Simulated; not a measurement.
**CoP: settings compared**

Input:

```yaml
crystal:
  lattice:
    - [5.8849918, 0.0, 0.0]
    - [0.0, 5.31630795, 0.0]
    - [0.0, 0.0, 3.10101443]
  atoms:
    - { symbol: Co, position: [0.16, 0.0, 0.25] }
    - { symbol: Co, position: [0.84, 0.0, 0.75] }
    - { symbol: Co, position: [0.66, 0.5, 0.75] }
    - { symbol: Co, position: [0.34, 0.5, 0.25] }
    - { symbol: P, position: [0.63, 0.2, 0.25] }
    - { symbol: P, position: [0.37, 0.8, 0.75] }
    - { symbol: P, position: [0.13, 0.3, 0.75] }
    - { symbol: P, position: [0.87, 0.7, 0.25] }
  symmetry: { tolerance: 0.0003 }
kpoints:
  mp_grid: { grid: [3, 4, 6], shift: [0, 0, 0] }
magnetization:
  spin_polarized: false
scf:
  occupations: { method: cold, width: 0.0704 }
hamiltonian:
  pseudopotentials: { kind: paw }
  xc: r2scan
basis:
  ecutwfc: 500
output:
  forces: true
  stress: true
  eigenvalues: true
```

Run with:

```bash
dft run input.yaml --threads 1 --pin off --max-ram 2560MiB --backend cpu --events-out ev --progress --plain --runs-dir out
```

Origin of the cell: a known structure type with other elements, at an estimated volume, so it need not be a known compound.

Output of this run (shortened):

```
SCF iter   1: F=—  HF=-23564.004597 eV  Δρ=3.41e-2  dr2=9.14e-1  dr2_τ=2.06e-1  defer=1
SCF iter   2: F=—  HF=-23564.314943 eV  S|Δr|=    0.00e0  Δρ=3.07e-2  dr2=5.23e-1  dr2_τ=7.32e-3  defer=37
SCF iter   3: F=—  HF=-23564.246698 eV  S|Δr|=    0.00e0  Δρ=8.43e-3  dr2=5.15e-2  dr2_τ=1.04e-3  defer=37
SCF iter   4: F=—  HF=-23564.248281 eV  S|Δr|=    0.00e0  Δρ=3.23e-3  dr2=4.66e-3  dr2_τ=1.94e-4  defer=37
SCF iter   5: F=—  HF=-23564.249819 eV  S|Δr|=    0.00e0  Δρ=2.09e-3  dr2=2.73e-3  dr2_τ=1.80e-4  defer=37
SCF iter   6: F=—  HF=-23564.249761 eV  S|Δr|=    0.00e0  Δρ=5.07e-4  dr2=1.51e-4  dr2_τ=4.50e-6  defer=37
SCF iter   7: F=—  HF=-23564.249779 eV  S|Δr|=    0.00e0  Δρ=2.70e-4  dr2=4.53e-5  dr2_τ=7.44e-7  defer=37
SCF iter   8: F=—  HF=-23564.249789 eV  S|Δr|=    0.00e0  Δρ=6.22e-5  dr2=3.78e-6  dr2_τ=1.46e-7  defer=37
SCF iter   9: F=—  HF=-23564.249790 eV  S|Δr|=    0.00e0  Δρ=2.03e-5  dr2=3.27e-7  dr2_τ=2.20e-8  defer=37
SCF iter  10: F=-23564.249790 eV  HF=-23564.249790 eV  S|Δr|=    0.00e0  Δρ=2.50e-6  dr2=3.35e-9  dr2_τ=1.74e-10
SCF 1 converged in 10 iterations: F = -23564.249790 eV  dr2 = 3.35e-9
SCF converged after 10 iterations
Stability not checked: this state was not tested for a lower state beside it, because cold or Methfessel-Paxton smearing, or corrected tetrahedra, fill the levels in a way that the test cannot read (fill_not_monotonic; […]
Free energy (F): -23564.249790 eV
Harris-Foulkes:  -23564.249790 eV  (|F-HF|=1.14e-9)
Internal energy: -23564.249986 eV  (E = F + TS)
E sigma→0 (E₀):  -23564.249855 eV
Entropy (-TS):   0.000196 eV (0.025 meV/atom)
Fermi energy:    15.067932 eV
--- Per-component energies (eV) ---
  E_band       = -1164.944069
  E_kinetic    = 2120.794416
  E_local      = -15215.334626  (includes V_loc(G=0)·N_el)
  E_nonlocal   = 1968.974152
  E_hartree    = 6580.955866
  E_xc         = -869.997510
  E_vxc        = -1190.463411  (∫ρ·V_xc dr)
  E_paw        = -8409.184769  (= ΣΔE_a)
  E_vpaw       = -2082.638484  (= ΣTr[D̂ρ^β])
  E_aug_tail   = 0.000134  (compensation charges beyond the density's cutoff)
  E_vtau       = 71.814179  (kinetic-family band-sum trace: ∫τ·v_τ [+ j·A + Jᵃ·Aᵃ] dr)
  E_ewald      = -9738.913454
  E_core_change = -1.544193  (= ΣΔE_core)
  E_smearing   = 0.000196  (= −TS)
  Σ components = -23564.249790   (vs F -23564.249790, Δ=0.00e0)
--- Forces (eV/Å), atoms counted from 1 ---
[… 3 lines left out …]
  atom   4  Co    -1.944109    -1.154185    -0.000000
  atom   5  P     -1.264646     0.398611     0.000000
  atom   6  P      1.264646    -0.398611     0.000000
  atom   7  P     -1.264646    -0.398611     0.000000
  atom   8  P      1.264646     0.398611     0.000000
  max |Σ_I F_I| component: 8.88e-16 eV/Å
--- Stress (GPa, compression-positive) ---
       -5.837462       0.000000      -0.000000
        0.000000     -12.782932      -0.000000
       -0.000000      -0.000000       8.512506
  P = ⅓ Tr σ = -3.3693 GPa (-33.693 kbar)
```

The same input was run again with these changes:

1. `scf.initial_density.chi_scale` default → 0.1
2. `scf.occupations.width` 0.0704 → default; `scf.occupations.method` cold → tetrahedron_uncorrected
3. `crystal.symmetry` { tolerance: 0.0003 } → { detect: false }; `kpoints.mp_grid.grid` [3, 4, 6] → [4, 6, 9]
4. `scf.algorithm` default → density_mixing

| run | end | SCF iterations | P (GPa) | max force component (eV/Å) | gap on mesh (eV) | moment (μB) | ΔE(σ→0) (meV/atom) |
| --- | --- | --- | --- | --- | --- | --- | --- |
| base | converged | 10 | -3.37 | 1.944 | none | – | 0 |
| 1 | converged | 11 | -3.37 | 1.944 | none | – | 0.00 |
| 2 | converged | 10 | -3.29 | 1.943 | none | – | 6.65 |
| 3 | converged | 13 | -3.41 | 1.926 | none | – | -2.11 |
| 4 | converged | 10 | -3.37 | 1.944 | none | – | 0.00 |

Energies are compared only where functional, datasets, charge and starting cell are the same.

Caveats of the base run: no spin polarisation, so a magnetic state may lie lower; the k mesh is coarse if the cell is a metal.

The base run ran for 28 s of wall time on 1 CPU thread(s) of a shared host, from the program's own first density.
